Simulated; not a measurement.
## ZnS with nitrogen replacing S — gradients around a point defect

Defect: nitrogen replacing S, cell charge -1, 32 atoms; a supercell of ZnS (wurtzite type, P6_3mc) built from a Materials Project structure (computed, not necessarily an observed phase), with the ions relaxed around the defect (PBE).

```
Zn N S
1.0
     7.61159    0.00000    0.00000
    -3.80580    6.59183    0.00000
     0.00000    0.00000   12.47596
Zn N S
16 1 15
Direct
  0.16667 0.33333 0.03062
  0.16667 0.33333 0.50089
  0.16804 0.83402 0.00342
  0.16955 0.83477 0.49555
  0.66598 0.33196 0.00342
  0.66523 0.33045 0.49555
  0.66598 0.83402 0.00342
  0.66523 0.83477 0.49555
  0.30925 0.19075 0.23848
  0.33295 0.16705 0.75448
  0.30925 0.61851 0.23848
  0.33295 0.66590 0.75448
  0.88149 0.19075 0.23848
  0.83410 0.16705 0.75448
  0.83333 0.66667 0.24383
  0.83333 0.66667 0.74936
  0.16667 0.33333 0.18835
  0.16667 0.33333 0.68874
  0.17137 0.83569 0.18959
  0.16869 0.83435 0.68627
  0.66431 0.32863 0.18959
  0.66565 0.33131 0.68627
  0.66431 0.83569 0.18959
  0.66565 0.83435 0.68627
  0.33149 0.16851 0.43251
  0.33015 0.16985 0.94165
  0.33149 0.66298 0.43251
  0.33015 0.66029 0.94165
  0.83702 0.16851 0.43251
  0.83971 0.16985 0.94165
  0.83333 0.66667 0.43564
  0.83333 0.66667 0.93668
```

Atoms are numbered from 1 in the order listed; like atoms form one site, named after its first atom.

The defect sits at fractional position (0.1667, 0.3333, 0.1884).

Level of theory: DFT, r2SCAN, plane waves and PAW, scalar-relativistic, 500 eV cutoff, Γ-centred 3×3×2 k-points, Fermi–Dirac smearing 0.01 eV, cell charge -1.

V_zz is the principal component of the electric field gradient with the largest magnitude, η = (V_xx − V_yy)/V_zz and C_Q = eQV_zz/h.

Moments used: Q(14N) = 20.44 mb; Q(67Zn) = 122.0 mb; Q(33S) = -69.40 mb.

The last gradient column comes from a run on the pure host: its own cell of 4 atoms at the same lattice, r2SCAN, 10×10×6 k-points, ions relaxed with PBE. Small differences can come from the two k-meshes.

**Question.** List the sites by distance from the defect with their parameters.

**Answer.** The run is not spin-polarised.

```csv
site,atoms alike,distance (Å),to the next image (Å),V_zz (10²¹ V/m²),η,C_Q (MHz),V_zz (η) in the pure host
N,1,0.00,7.61,-0.21,0.00,-0.105,S 0.25 (0.00)
Zn1,1,1.97,7.86,-8.55,0.00,-25.2,0.079 (0.00)
Zn9,3,1.98,6.09,-8.23,0.03,-24.3,0.079 (0.00)
S25,3,3.74,6.58,-1.38,0.45,2.32,0.25 (0.00)
S26,3,3.76,6.61,1.79,0.89,-3.01,0.25 (0.00)
S19,3,3.81,3.81,-1.88,0.18,3.15,0.25 (0.00)
Zn2,1,3.90,8.55,0.36,0.00,1.07,0.079 (0.00)
Zn15,1,4.45,4.45,2.36,0.00,6.96,0.079 (0.00)
Zn3,3,4.45,4.45,-1.13,0.79,-3.35,0.079 (0.00)
Zn16,1,7.02,7.02,-0.33,0.00,-0.981,0.079 (0.00)
S20,3,7.29,7.29,0.45,0.08,-0.757,0.25 (0.00)
```

The nearest sites are listed, then the nearest (where missing) and the farthest of each element: 11 of 16 sites, with |V_zz| up to 1.23 on the others.

Against the pure host, among the host's own atoms, the gradient tensor moves most on Zn1 at 1.97 Å, by 8.62 along its most changed direction (V_zz from 0.079 to -8.55); on S20, the farthest listed (7.29 Å), it moves by 0.24. On Zn9 and S19 the largest value lies along another axis than in the host, so the two V_zz can't be compared directly. On Zn1, Zn3 and Zn16 the defect's part outweighs the host's, and V_zz turns sign along the same axis.

The impurity has 4 Zn at 1.97–1.98 Å.

The defect repeats with the cell of 32 atoms, so it feels its images. S19, Zn15, Zn3, Zn16 and S20 lie about as near to a second image as to the first, so V_zz and η there (zeros too) aren't those beside a lone defect. The relaxation keeps the site symmetry 3m of the start, so the impurity can move only along its axis; a start off the site could end lower. A uniform background compensates the cell's charge. With these PAW files V_zz is typically within 2 to 3 % of all-electron values, but misses above 10 % occur on Zn. Where η is near 1 the sign of V_zz means little.

Timing: of two timed runs behind this (inputs of 4 to 32 atoms), the shorter took 32 s of wall time and the longer 3.3 min, on one thread of Arm Neoverse V1 or Intel Xeon Platinum 8488C (Sapphire Rapids). Launch command: `dft run input.yaml --threads 1 --pin off --max-ram 3072MiB --backend cpu --events-out ev --progress --plain --runs-dir out`. The machines were shared with other jobs. The program was a development build.
